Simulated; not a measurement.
# Pr4Sb: competing structures

Computed with DFT PBE, scalar-relativistic, plane waves, PAW, and for the lanthanide a 4f-in-core norm-conserving potential. Settings: cutoff 660 eV, Γ-centred meshes spaced at most about 0.3 Å⁻¹, and about 0.25 Å⁻¹ or finer for metals (2π included), Gaussian smearing. No spin polarisation.

The zero of energy is the elements' standard structures at the same level; no fitted shifts are applied.

Temperature and zero-point effects are left out. Larger cells and other orderings weren't all tried, so the list isn't exhaustive. These runs have no spin–orbit coupling, which can matter for Sb.

Invented guesses were relaxed alike, and ends that match in structure were merged. ΔE counts from the first row. Coordination counts Pr atoms around Sb (those within 1.25 times the shortest such distance or 1.15 times the sum of covalent radii, 1.27 where that leaves under three). The ends were matched against large subsets of the Crystallography Open Database and the Materials Project, so a missing match doesn't prove that a structure is unreported.

```tsv
#	reached from	type and space group	atoms	Å³/atom	coordination	ΔE (meV/atom)	gap on mesh (eV)	in databases
1	a relaxed cell, shaken at random and relaxed again	Cmmm (No. 65)	5	35.7	Sb 8	0	0.00	no match
2	OsCl4 type (Cmmm)	Cmmm (No. 65)	5	38.9	Sb 6	149	0.00	no match
3	PbF4 type (I4/mmm)	I4/mmm (No. 139)	5	38.6	Sb 6	213	0.00	no match
4	random cell	I4/mmm (No. 139)	5	37.5	Sb 8	246	0.00	no match
5	random cell	P4/mmm (No. 123)	5	38.5	Sb 8	295	0.00	no match
6	random cell	Im-3m (No. 229)	5	39.3	Sb 8	310	0.00	no match
7	random cell	Pm-3m (No. 221)	5	43.0	Sb 6	325	0.00	no match
```

The lowest: Space group Cmmm (No. 65), orthorhombic, a = 5.770 Å, b = 14.219 Å, c = 4.354 Å. Pr on its first site is surrounded by 2 Sb at 3.37 Å, 7 Pr at 3.49–3.69 Å and 2 Pr at 4.35 Å; Pr on its second site has 2 Sb at 3.22 Å, 8 Pr at 3.67–3.72 Å and 2 Pr at 4.35 Å; around Sb lie 8 Pr at 3.22–3.37 Å. Its energy over the elements is −0.32 eV/atom. Whether it is stable depends on the other phases of the system, which aren't compared here. An observed structure of this formula, if there is one, may be missing.

```cif
data_structure
_symmetry_space_group_name_H-M 'P 1'
_symmetry_Int_Tables_number 1
_cell_length_a 7.6727
_cell_length_b 7.6727
_cell_length_c 4.3542
_cell_angle_alpha 90.000
_cell_angle_beta 90.000
_cell_angle_gamma 135.828
_cell_volume 178.62
loop_
_atom_site_label
_atom_site_type_symbol
_atom_site_fract_x
_atom_site_fract_y
_atom_site_fract_z
_atom_site_occupancy
Pr1 Pr 0.37719 0.62281 0.50000 1
Pr2 Pr 0.16732 0.83268 0.00000 1
Pr3 Pr 0.83268 0.16732 0.00000 1
Pr4 Pr 0.62281 0.37719 0.50000 1
Sb1 Sb 0.00000 0.00000 0.50000 1
```

The second: Space group Cmmm (No. 65), orthorhombic, a = 8.174 Å, b = 11.390 Å, c = 4.173 Å. Pr on a site of symmetry m2m is surrounded by 1 Sb at 3.11 Å, 4 Pr at 3.78 Å and 8 Pr at 4.12–4.39 Å; around Pr on a site of symmetry 2mm lie 2 Sb at 3.09 Å, 5 Pr at 3.60–3.78 Å and 7 Pr at 4.17–4.57 Å; Sb has 6 Pr at 3.09–3.11 Å. Counting Pr atoms around Sb, the first has Sb 8 and the second has Sb 6. Cells relaxed within their symmetry can be saddle points. Some candidate types were left out of the draw beforehand, so a known form may be missing.

The lanthanide is trivalent by construction, without f bands, f moments or other valences. The reference runs of the other elements, and any phases without the lanthanide, used 420 eV, which shifts energies against them by under 10 meV/atom. The lanthanide's reference is the lowest of its hcp, dhcp and fcc cells.
